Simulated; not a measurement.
Harmonic frequencies (cm⁻¹) at PBE0-D4/def2-TZVP from the program: 320, 649, 867, 871, 917, 918, 944, 1013, 1039, 1101, 1149, 1172, 1221, 1237, 1331, 1456, 1479, 1653, 3056, 3061, 3097, 3111, 3188, 3219.

(1) Which molecule is it?
A. `CC1C=C1`
B. `FCC#CCF`
C. `CC#CC`
D. `C1=CCC1`

Results:

(1) D.

Wall times of runs on species here: PBE0-D4/def2-TZVP vibrational analysis (4 runs), 92 s to 1.9 min each. They ran on 2 to 4 threads of Arm Neoverse V2 (where recorded). Some shared hosts; development build.
